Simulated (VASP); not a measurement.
# Si4N3O2 (a cell with a defect) in VASP: further runs

One crystal, Si4N3O2 (a cell with a defect), is run at these levels: PBE; tasks: single point, molecular dynamics.

Program: VASP 6.6.1. These are calculated values, not measurements. Logs are shortened: lines on timing, memory, paths and dates and some standing lists are left out, and cuts for length are marked.

**1. The crystal as given**

The cell holds a defect, 9 atoms: a = 5.259 Å, b = 5.208 Å, c = 4.818 Å, α = 91.12°, β = 93.23°, γ = 64.49°.

The cell was built by a generator and needn't be a form met in nature.

**2. Single point, PBE**

INCAR reads:

```
  PREC = Accurate
  ENCUT = 520
  EDIFF = 1E-6
  ISMEAR = -1
  SIGMA = 0.05
  LREAL = False
  LASPH = True
  NELM = 100
  ALGO = Fast
  ISIF = 2
  LWAVE = False
  LCHARG = True
  GGA = PE
  LELF = True
  LVHAR = True
  NBANDS = 32
```

KPOINTS reads:

```
Automatic mesh
0
Gamma
  3 3 3
```

POSCAR reads:

```
Si4N3O2
1.0
    4.4391980000      2.8150850000      0.1465770000
    4.4105690000     -2.7685510000      0.0515090000
   -0.1086510000     -0.0847570000     -4.8164110000
Si N O
4 3 2
Direct
    0.3209215486      0.0218851946      0.6228884957
    0.6768013761      0.9856005802      0.0844877681
    0.9836404406      0.6945266436      0.5938036513
    0.0228333156      0.3397086521      0.0986466670
    0.3194138388      0.0525091955      0.2506898640
    0.9330636217      0.6362103726      0.2551003697
    0.0266210434      0.3675527193      0.7435616075
    0.2644075474      0.7425562933      0.7589550388
    0.7066689054      0.2657350098      0.2032175312
```

Potentials or basis: VASP PAW PBE potentials, release 64 (Si, N, O).

On the command line:

```console
$ cat potpaw_PBE.64/Si/POTCAR potpaw_PBE.64/N/POTCAR potpaw_PBE.64/O/POTCAR > POTCAR
$ mpirun -np 1 vasp_std > vasp.out
```

OUTCAR:

```text
PREC = Accurate
   ENCUT = 520
   EDIFF = 1E-6
   ISMEAR = -1
   LREAL = False
   LASPH = True
   NELM = 100
   ISIF = 2
   GGA = PE

 ion  position               nearest neighbor table
   1  0.321  0.022  0.623-   8 1.75   5 1.80   7 1.91   2 2.78   4 2.91   3 2.94   4 3.01
   2  0.677  0.986  0.084-   9 1.62   6 1.90   5 1.97   1 2.78   3 2.92   3 2.95   4 3.06   4 3.10
                             4 3.13
   3  0.984  0.695  0.594-   6 1.68   8 1.75   7 1.78   2 2.92   1 2.94   2 2.95   4 2.95   4 3.03

   4  0.023  0.340  0.099-   6 1.59   7 1.72   5 1.76   9 1.95   1 2.91   3 2.95   1 3.01   3 3.03
                             2 3.06   2 3.10   2 3.13
   5  0.319  0.053  0.251-   4 1.76   1 1.80   2 1.97
   6  0.933  0.636  0.255-   4 1.59   3 1.68   2 1.90
   7  0.027  0.368  0.744-   4 1.72   3 1.78   1 1.91
   8  0.264  0.743  0.759-   3 1.75   1 1.75
   9  0.707  0.266  0.203-   2 1.62   4 1.95

  LATTYP: Found a triclinic cell.
 ALAT       =     5.2077487190
 B/A-ratio  =     1.8983687792
 C/A-ratio  =     1.0723479470
 COS(alpha) =     0.0072854578
 COS(beta)  =     0.5270273114
 COS(gamma) =     0.7462608620

  Lattice vectors:

 A1 = (  -4.4105690000,   2.7685510000,  -0.0515090000)
 A2 = (  -8.7411160000,   0.0382230000,   4.6183250000)
 A3 = (   0.0286290000,   5.5836360000,   0.0950680000)

Analysis of symmetry for initial positions (statically):
=====================================================================
 Subroutine PRICEL returns:
 Original cell was already a primitive cell.

 Routine SETGRP: Setting up the symmetry group for a
 triclinic supercell.

 Subroutine GETGRP returns: Found  1 space group operations
 (whereof  1 operations were pure point group operations)
 out of a pool of  2 trial point group operations.

The static configuration has the point symmetry C_1 .

Analysis of symmetry for dynamics (positions and initial velocities):
=====================================================================
 Subroutine PRICEL returns:
 Original cell was already a primitive cell.

 Routine SETGRP: Setting up the symmetry group for a
 triclinic supercell.

 Subroutine GETGRP returns: Found  1 space group operations
 (whereof  1 operations were pure point group operations)
 out of a pool of  2 trial point group operations.

The dynamic configuration has the point symmetry C_1 .

 Subroutine INISYM returns: Found  1 space group operations
 (whereof  1 operations are pure point group operations),
 and found     1 'primitive' translations

----------------------------------------------------------------------------------------

                                     Primitive cell

  volume of cell :     118.9003

  direct lattice vectors                    reciprocal lattice vectors
     4.439198000  2.815085000  0.146577000     0.112185123  0.178616167 -0.005673934
     4.410569000 -2.768551000  0.051509000     0.113928918 -0.179688997  0.000592020
    -0.108651000 -0.084757000 -4.816411000     0.004632521  0.003514115 -0.207789820

  length of vectors
     5.258580346  5.207748719  4.818381856     0.211001020  0.212763447  0.207871158

  position of ions in fractional coordinates (direct lattice)
     0.320921549  0.021885195  0.622888496
     0.676801376  0.985600580  0.084487768
     0.983640441  0.694526644  0.593803651
     0.022833316  0.339708652  0.098646667
     0.319413839  0.052509196  0.250689864
     0.933063622  0.636210373  0.255100370
     0.026621043  0.367552719  0.743561607
     0.264407547  0.742556293  0.758955039
     0.706668905  0.265735010  0.203217531

  ion indices of the primitive-cell ions
   primitive index   ion index
                 1           1
                 2           2
                 3           3
                 4           4
                 5           5
                 6           6
                 7           7
                 8           8
                 9           9

----------------------------------------------------------------------------------------

 KPOINTS: Automatic mesh

Automatic generation of k-mesh.
 Grid dimensions read from file:
 generate k-points for:    3    3    3

 Generating k-lattice:

  Cartesian coordinates                     Fractional coordinates (reciprocal lattice)
     0.037395041  0.059538722 -0.001891311     0.333333333  0.000000000 -0.000000000
     0.037976306 -0.059896332  0.000197340    -0.000000000  0.333333333  0.000000000
     0.001544174  0.001171372 -0.069263273     0.000000000  0.000000000  0.333333333

  Length of vectors
     0.070333673  0.070921149  0.069290386

  Shift w.r.t. Gamma in fractional coordinates (k-lattice)
     0.000000000  0.000000000  0.000000000

 Subroutine IBZKPT returns following result:
 ===========================================

 Found     14 irreducible k-points:

 Following reciprocal coordinates:
            Coordinates               Weight
  0.000000  0.000000  0.000000      1.000000
  0.333333  0.000000  0.000000      2.000000
  0.000000  0.333333 -0.000000      2.000000
  0.333333  0.333333 -0.000000      2.000000
 -0.333333  0.333333 -0.000000      2.000000
  0.000000  0.000000  0.333333      2.000000
  0.333333 -0.000000  0.333333      2.000000
 -0.333333 -0.000000  0.333333      2.000000
 -0.000000  0.333333  0.333333      2.000000
  0.333333  0.333333  0.333333      2.000000
 -0.333333  0.333333  0.333333      2.000000
 -0.000000 -0.333333  0.333333      2.000000
  0.333333 -0.333333  0.333333      2.000000
 -0.333333 -0.333333  0.333333      2.000000
   k-points           NKPTS =     14   k-points in BZ     NKDIM =     14   number of bands    NBANDS=     32
   number of dos      NEDOS =    301   number of ions     NIONS =      9
   total plane-waves  NPLWV =  57600
   dimension x,y,z NGX =    40 NGY =   40 NGZ =   36
   dimension x,y,z NGXF=    80 NGYF=   80 NGZF=   72
   ions per type =               4   3   2
   NGX,Y,Z   is equivalent  to a cutoff of  12.65, 12.77, 12.42 a.u.
   NGXF,Y,Z  is equivalent  to a cutoff of  25.29, 25.54, 24.84 a.u.
 SYSTEM =  unknown system
   PREC   = accura    normal or accurate (medium, high low for compatibility)
   ISTART =      0    job   : 0-new  1-cont  2-samecut
   ICHARG =      2    charge: 1-file 2-atom 10-const
   ISPIN  =      1    spin polarized calculation?
   LNONCOLLINEAR =      F non collinear calculations
   LSORBIT =      F    spin-orbit coupling
   LASPH  =      T    aspherical Exc in radial PAW
   ENCUT  =  520.0 eV  38.22 Ry    6.18 a.u.   9.78  9.68  8.96*2*pi/ulx,y,z
   NELM   =    100;   NELMIN=  2; NELMDL= -5     # of ELM steps
   EDIFF  = 0.1E-05   stopping-criterion for ELM
   LREAL  =      F    real-space projection
   EDIFFG = 0.1E-04   stopping-criterion for IOM
   NSW    =      0    number of steps for IOM
   IBRION =     -1    ionic relax: 0-MD 1-quasi-New 2-CG
   NFREE  =      0    steps in history (QN), initial steepest desc. (CG)
   ISIF   =      2    stress and relaxation
   ISYM   =      2    0-nonsym 1-usesym 2-fastsym
   POTIM  = 0.5000    time-step for ionic-motion
   TEBEG  =    0.0;   TEEND  =   0.0 temperature during run
   PSTRESS=    0.0 pullay stress
   NELECT =      43.0000    total number of electrons
   NUPDOWN=      -1.0000    fix difference up-down
   EMIN   =  10.00;   EMAX   =-10.00  energy-range for DOS
   EFERMI =   0.00;   METHOD = LEGACY
   ISMEAR =    -1;   SIGMA  =   0.05  broadening in eV -4-tet -1-fermi 0-gaus
   EFERMI_NEDOS =   21; number of points for ismear=-14 and -15
   IALGO  =     68    algorithm
   IMIX   =      4    mixing-type and parameters
     AMIX     =   0.40;   BMIX     =  1.00
     AMIX_MAG =   1.60;   BMIX_MAG =  1.00
  volume/ion in A,a.u.               =      13.21        89.15
  Fermi-wavevector in a.u.,A,eV,Ry     =   1.166371  2.204121 18.509651  1.360421
  Thomas-Fermi vector in A             =   2.302885
   LORBIT       =      0    0 simple, 1 ext, 2 COOP (PROOUT), +10 PAW based schemes
   GGA     = PE    functional components
   LHFCALC =     F    Hartree Fock is set to
   AEXX    =    0.0000 exact exchange contribution
   IVDW    =     0    specifies the selected vdW correction
   LEPSILON=     F    determine dielectric tensor
   LRPA    =     F    only Hartree local field effects (RPA)
 non-spin polarized calculation
 RMM-DIIS sequential band-by-band and
  energy-cutoff  :      520.00
  volume of cell :      118.90
 maximum number of plane-waves:      3223
   NGX = 19   NGY = 19   NGZ = 17

 number of electron      43.0000005 magnetization

 Free energy of the ion-electron system (eV)
  ---------------------------------------------------
  ext. energy  EPLUGINS =         0.00000000
  ---------------------------------------------------
  free energy    TOTEN  =       -64.93804284 eV

  energy without entropy =      -64.90805240  energy(sigma->0) =      -64.92304762

 E-fermi :   5.9958     XC(G=0):  -9.7301

 val. band max:        5.9644601852   @ k =   0.3333  -0.3333   0.3333
 cond. band min:       6.0226516482   @ k =  -0.0000  -0.3333   0.3333
 fundamental gap:      0.0581914630
 Fermi energy:         5.9957967248

 k-point     1 :       0.0000    0.0000    0.0000
  band No.  band energies     occupation
      1     -14.9570      2.00000
      2     -14.5304      2.00000
      3     -12.2683      2.00000
      4     -10.5649      2.00000
      5     -10.0563      2.00000
      6      -4.8055      2.00000
[... 24 lines left out ...]
     31      12.4170      0.00000
     32      13.0818      0.00000

 k-point     2 :       0.3333    0.0000    0.0000
  band No.  band energies     occupation
      1     -14.8746      2.00000
      2     -14.5502      2.00000
      3     -12.2717      2.00000
      4     -10.8574      2.00000
      5      -9.9923      2.00000
      6      -4.5592      2.00000
[... 24 lines left out ...]
     31      12.3810      0.00000
     32      12.7245      0.00000
[... 383 lines left out ...]
     31      12.2029      0.00000
     32      12.9982      0.00000

 k-point    14 :      -0.3333   -0.3333    0.3333
  band No.  band energies     occupation
      1     -14.7811      2.00000
      2     -14.5208      2.00000
      3     -12.2706      2.00000
      4     -10.8993      2.00000
      5     -10.3209      2.00000
      6      -4.6383      2.00000
[... 24 lines left out ...]
     31      12.2279      0.00000
     32      12.5687      0.00000

------------------------ aborting loop because EDIFF is reached ----------------------------------------

  FORCE on cell =-STRESS in cart. coord.  units (eV):
  Direction    XX          YY          ZZ          XY          YZ          ZX
  --------------------------------------------------------------------------------------
  -------------------------------------------------------------------------------------
  Total       -3.5831968     -5.7250033     -5.9603409     -4.1581256      4.0996595     -3.7370268
  in kB      -48.2834477    -77.1442138    -80.3153802    -56.0305939     55.2427648    -50.3563028
  external PRESSURE =     -68.5810139 kB  Pullay stress =       0.0000000 kB

 VOLUME and BASIS-vectors are now :
 -----------------------------------------------------------------------------
  energy-cutoff  :      520.00
  volume of cell :      118.90
      direct lattice vectors                 reciprocal lattice vectors
     4.439198000  2.815085000  0.146577000     0.112185123  0.178616167 -0.005673934
     4.410569000 -2.768551000  0.051509000     0.113928918 -0.179688997  0.000592020
    -0.108651000 -0.084757000 -4.816411000     0.004632521  0.003514115 -0.207789820

 POSITION                                       TOTAL-FORCE (eV/Angst)
 -----------------------------------------------------------------------------------
      1.45348      0.79004     -2.95192        -0.226632     -0.738975     -0.957521
      7.34234     -0.83059     -0.25696        -2.719370     -0.834873      0.075893
      7.36532      0.79587     -2.68005        -0.112044      0.980358     -3.123600
      1.58895     -0.88458     -0.45428        -4.174673      2.213142      0.649845
      1.62230      0.73255     -1.15790         1.118336      0.549827     -0.988585
      6.92039      0.84365     -1.05913         3.326211     -4.742357      0.268211
      1.65850     -1.00567     -3.55846         0.016736      1.821424      0.038964
      4.36639     -1.37580     -3.57844         0.648320     -1.132333      2.632570
      4.28701      1.23641     -0.86151         2.123115      1.883788      1.404223
 -----------------------------------------------------------------------------------
    total drift:                               -0.000341     -0.000217      0.000364

  FREE ENERGIE OF THE ION-ELECTRON SYSTEM (eV)
  ---------------------------------------------------
  free  energy   TOTEN  =       -64.9380428383 eV

  energy  without entropy=      -64.9080524014  energy(sigma->0) =      -64.92304762
```

Wall time 53 s (1 thread of Intel Xeon 6975P-C (Granite Rapids), shared host); peak memory 0.22 GiB.

Results:

```
Free energy            : -64.9380 eV
Pressure               : -6.9 GPa
Largest force          : 5.799 eV/Å
Band gap on the k mesh : none (metal or under the smearing width)
```

Forces on the atoms (eV/Å):
```
Si  -0.227 -0.739 -0.958
Si  -2.719 -0.835  0.076
Si  -0.112  0.980 -3.124
Si  -4.175  2.213  0.650
N    1.118  0.550 -0.989
N    3.326 -4.742  0.268
N    0.017  1.821  0.039
O    0.648 -1.132  2.633
O    2.123  1.884  1.404
```

Stress tensor (GPa, compression positive):
```
-4.83 -5.60 -5.04
-5.60 -7.71  5.52
-5.04  5.52 -8.03
```

Caveat: the k mesh is coarse (spacing up to 0.45 Å⁻¹), so the values aren't converged; an odd number of electrons without spin polarisation forces a metal; a magnetic or distorted state may lie lower.

**3. Single point, PBE**

INCAR reads:

```
PREC = Accurate
ENCUT = 520
EDIFF = 1E-6
ISMEAR = -1
SIGMA = 0.05
LREAL = False
LASPH = True
NELM = 100
ALGO = Fast
ISIF = 2
LWAVE = False
LCHARG = True
GGA = PE
LELF = True
LVHAR = True
NBANDS = 32
```

KPOINTS reads:

```
regular mesh
0
Gamma
  3 3 3
```

POSCAR reads:

```
Si4N3O2
1.0
    4.4391980000      2.8150850000      0.1465770000
    4.4105690000     -2.7685510000      0.0515090000
   -0.1086510000     -0.0847570000     -4.8164110000
Si N O
4 3 2
Direct
    0.3270018002      0.0187340269      0.6310246185
    0.6600554351      0.9927218394      0.0804312702
    0.9862384034      0.6915922506      0.6296296333
    0.0159252007      0.3308649507      0.1050686478
    0.3374349609      0.0409721796      0.2700134271
    0.9050876416      0.6601456231      0.2087239798
    0.0399614882      0.3741239006      0.7399493488
    0.2573437495      0.7584056141      0.7301096998
    0.7370578232      0.2469847321      0.1775852728
```

Potentials or basis: VASP PAW PBE potentials, release 64 (Si, N, O).

On the command line:

```console
$ cat potpaw_PBE.64/Si/POTCAR potpaw_PBE.64/N/POTCAR potpaw_PBE.64/O/POTCAR > POTCAR
$ mpirun -np 1 vasp_std > vasp.out
```

Wall time 56 s (1 thread of Intel Xeon 6975P-C (Granite Rapids), shared host); peak memory 0.23 GiB.

Results (log left out):

* Free energy: -65.9267 eV
* Pressure: -4.0 GPa
* Largest force: 4.838 eV/Å
* Band gap on the k mesh: none (metal or under the smearing width)

Forces in eV/Å, atoms in the order of the input:
```
Si   1.906 -1.169 -0.375
Si  -3.580  0.070  0.124
Si  -0.054 -1.549  2.100
Si  -1.961  1.347  0.382
N    1.359 -1.644  0.840
N    2.710 -1.802 -3.062
N   -2.542  3.877 -1.383
O    0.029  0.156  0.660
O    2.133  0.715  0.715
```

Stress tensor (GPa, compression positive):
```
  5.20  -6.47   0.26
 -6.47  -4.30   5.78
  0.26   5.78 -13.01
```

Levels at points of the mesh, in eV from the Fermi level:
| k point | band 19 | band 20 | band 21 | band 22 | band 23 | band 24 | band 25 | band 26 |
| --- | --- | --- | --- | --- | --- | --- | --- | --- |
| (0.00, 0.00, 0.00) | -3.70 | -3.07 | -2.35 | 0.74 | 1.99 | 3.00 | 3.62 | 3.99 |

Caveat: the k mesh is coarse (spacing up to 0.45 Å⁻¹), so the values aren't converged; an odd number of electrons without spin polarisation forces a metal; a magnetic or distorted state may lie lower.

**4. Single point, PBE**

INCAR reads:

```
  PREC = Accurate
  ENCUT = 520
  EDIFF = 1E-6
  ISMEAR = -1
  SIGMA = 0.05
  LREAL = F
  LASPH = T
  NELM = 60
  ALGO = Normal
  ISIF = 2
  LWAVE = F
  LCHARG = F
  GGA = PE
  NBANDS = 32
```

KPOINTS reads:

```
Automatic mesh
0
Gamma
  3 3 3
```

POSCAR reads:

```
Si4N3O2
1.0
    4.4391980000      2.8150850000      0.1465770000
    4.4105690000     -2.7685510000      0.0515090000
   -0.1086510000     -0.0847570000     -4.8164110000
Si N O
4 3 2
Direct
    0.3325225262      0.0218446644      0.6395590723
    0.6389738059      0.9947063779      0.0760909304
    0.9849618671      0.6919816392      0.6567589514
    0.0107396056      0.3161944869      0.1091277387
    0.3497043865      0.0431884706      0.2830691182
    0.8811339841      0.6983347375      0.1853619843
    0.0634604721      0.3542427859      0.7440967013
    0.2510529361      0.7719862324      0.7000141444
    0.7716648237      0.2315597480      0.1509621430
```

On the command line:

```console
$ cat potpaw_PBE.64/Si/POTCAR potpaw_PBE.64/N/POTCAR potpaw_PBE.64/O/POTCAR > POTCAR
$ mpirun -np 1 vasp_std > vasp.out
```

It took 46 s on 1 thread of Intel Xeon 6975P-C (Granite Rapids), shared host; peak memory 0.22 GiB.

Results (log left out):

* Free energy: -65.5276 eV
* Pressure: 2.3 GPa
* Largest force: 6.741 eV/Å
* Band gap on the k mesh: none (metal or under the smearing width)

Forces in eV/Å, atoms in the order of the input:
```
Si   3.359 -0.951  0.380
Si  -0.594 -2.612  0.437
Si  -0.763 -1.306  1.388
Si   5.458 -0.068  0.535
N    1.113 -2.939  1.393
N   -1.111  6.204 -2.391
N   -1.294  2.007 -1.151
O   -1.741  1.075 -0.468
O   -4.427 -1.412 -0.123
```

Stress tensor (GPa, compression positive):
```
 12.95   0.47   5.16
  0.47   4.23   4.54
  5.16   4.54 -10.36
```

Levels at points of the mesh, in eV from the Fermi level:
| k point | band 17 | band 18 | band 19 | band 20 | band 21 | band 22 | band 23 | band 24 | band 25 | band 26 |
| --- | --- | --- | --- | --- | --- | --- | --- | --- | --- | --- |
| (0.00, 0.00, 0.00) | -4.53 | -3.74 | -3.18 | -3.11 | -1.93 | 0.51 | 2.55 | 3.56 | 3.88 | 4.26 |

Caveat: the k mesh is coarse (spacing up to 0.45 Å⁻¹), so the values aren't converged; an odd number of electrons without spin polarisation forces a metal; a magnetic or distorted state may lie lower.

(Part 1 of 2 ends here.)
